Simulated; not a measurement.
**One cell of MnCl₂ at two levels**

```yaml
crystal:
  lattice:
    - [6.06167, 0.00000, 0.00000]
    - [0.00000, 6.06167, 0.00000]
    - [0.00000, 0.00000, 3.98465]
  atoms:
    - { symbol: Mn, position: [0.00000, 0.00000, 0.00000] }
    - { symbol: Mn, position: [0.50000, 0.50000, 0.50000] }
    - { symbol: Cl, position: [0.30400, 0.30400, 0.00000] }
    - { symbol: Cl, position: [0.69600, 0.69600, 0.00000] }
    - { symbol: Cl, position: [0.80400, 0.19600, 0.50000] }
    - { symbol: Cl, position: [0.19600, 0.80400, 0.50000] }
```

First run. Computed with plane-wave PAW DFT: PBE, 420 eV cutoff, 4×4×6 Γ-centred mesh, gaussian occupations of width 0.012 eV. Spin: collinear. Moments: Mn1 +4.4, Mn2 -4.4 μB in small spheres round the atoms.

Second run. Computed with plane-wave PAW DFT: PBE with U_eff = 6.01 eV on Mn d (all-electron-ortho-atomic projectors), 420 eV cutoff, 4×4×6 Γ-centred mesh, fermi-dirac occupations of width 0.011 eV. Spin: collinear. Both are single points on the same atoms.

Problem. What does the second level change?

Solution. The two runs give:

| quantity | PBE | PBE + U |
| --- | --- | --- |
| gap over mesh and path (eV) | 2.17 | 3.88 |
| pressure (GPa) | -3.1 | -0.5 |
| net moment (μB/cell) | 0.00 | 0.00 |
| largest force (eV/Å) | 0.05 | 0.02 |
| Bader charge of Mn (e) | +1.37 | +1.46 |
| Bader charge of Cl (e) | -0.68 | -0.73 |

The gap opens by 1.71 eV. The second level makes the bonding more ionic: Mn goes from +1.37 to +1.46 e. At this fixed cell the pressure rises by 2.7 GPa, so the second level wants a larger volume than the first. The second run's moments: Mn1 +4.6, Mn2 -4.6 μB in small spheres round the atoms.

Origin of the cell: a known structure type with other elements put in, at an estimated volume. An invented cell need not be a known compound.

Caveats: the cell is not relaxed; each U was drawn from a range, not fitted or computed; pressure is positive in compression.

Of two timed runs behind this (inputs of 6 atoms), the shorter took 80 s of wall time and the longer 92 s, on one thread (processor not recorded). The program was a development build.
